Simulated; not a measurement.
# NbAs: energy less free atoms and pressure against volume scale

Results calculated with an electronic-structure code, not measured. Periodic Kohn-Sham DFT of a crystal at fixed atoms, scaled to volume_scale times the given cell; pressure positive in compression, energy less spherical unpolarised free atoms, largest_vzz the field gradient of largest size among the nuclei.

The cell before it is scaled or strained (space group Fm-3m, No. 225):
```
CELL_PARAMETERS angstrom
0.00000 2.63760 2.63760
2.63760 0.00000 2.63760
2.63760 2.63760 0.00000
ATOMIC_POSITIONS crystal
Nb 0.00000 0.00000 0.00000
As 0.50000 0.50000 0.50000
```

Settings of every row: method all-electron LAPW; functional PBE; relativity scalar; k mesh 11x11x11; filling fermi-dirac; smearing width 0.05 eV; basis error target 0.25 meV/atom; nucleus gaussian.

Atom start moment: 0 on all atoms.

Limits: the cell comes from a prototype or a list of computed structures and needn't be the stable phase.

```csv
row,volume scale,V (Å³/atom),energy less free atoms (eV/atom),pressure (GPa)
1,0.9405,17.258,-7.63,10.074
2,0.98,17.983,?,?
3,1,18.35,-7.6624,-0.017
4,1.02,18.717,-7.6592,-2.74
5,1.06,19.451,-7.6357,-7.37
```

Question: what energy less free atoms and pressure should row 2 give?

Worked fit of energy less free atoms. Take u = (V_r/V)^(2/3) − 1 with V_r = 18.534 Å³ an atom, which is twice the finite (Eulerian) strain; such expansions in the strain, on which the Birch-Murnaghan equation of state is built, carry the rest volume and the bulk modulus. The shown rows have u = 0.0487, 0.00667, -0.00653, -0.03168. Least squares give energy less free atoms = −7.66158 − 0.2396 × u + 18.233 × u² eV/atom; a straight line predicts inner rows, each left out in turn, worse (root mean square 0.019 against 7.5e-05 eV/atom). All shown rows lie on it to the printed digit. Its lowest point lies at u = 0.0066, or V = 18.35 Å³ an atom, and the curvature there gives the bulk modulus at fixed shape and fractions, B = (4/9)(1 + u)² E″(u)/V = 143 GPa. The withheld row has u = 0.02032, so the fit gives −7.66158 − 0.2396 × (0.02032) + 18.233 × (0.02032)² = -7.6589 eV/atom.

The calculation gave -7.659 eV/atom. The fit lies 0.0001 eV/atom (0.31 % of the column's range) above it, one unit of the last digit.

Worked fit of pressure. Take u = (V_r/V)^(2/3) − 1 with V_r = 18.534 Å³ an atom, which is twice the finite (Eulerian) strain; such expansions in the strain, on which the Birch-Murnaghan equation of state is built, carry the rest volume and the bulk modulus. The shown rows have u = 0.0487, 0.00667, -0.00653, -0.03168. Least squares give pressure = −1.4194 + 206.797 × u + 599.55 × u² GPa; a straight line predicts inner rows, each left out in turn, worse (root mean square 0.61 against 0.0082 GPa). The rows lie off it by 0.000, -0.004, 0.004, -0.001. The pressure vanishes at u = 0.0067, or V = 18.35 Å³ an atom, and there the bulk modulus at fixed shape and fractions is B = −V dP/dV = (2/3)(1 + u) dP/du = 144 GPa. The withheld row has u = 0.02032, so the fit gives −1.4194 + 206.797 × (0.02032) + 599.55 × (0.02032)² = 3.030 GPa.

The calculation gave 3.019 GPa. The fit lies 0.011 GPa (0.063 % of the column's range) above it; its largest miss of a shown row is 0.004 GPa.

Run times: 5 timed runs behind this (inputs of 2 atoms) needed 37 to 74 s of wall time each (median 39 s), on one thread of Arm Neoverse N1. Launch command: `dft run input.yaml --threads 1 --pin off --max-ram 2048MiB --backend cpu --events-out ev --progress --plain --runs-dir out`. The hosts were shared with other jobs. The program was a development build.
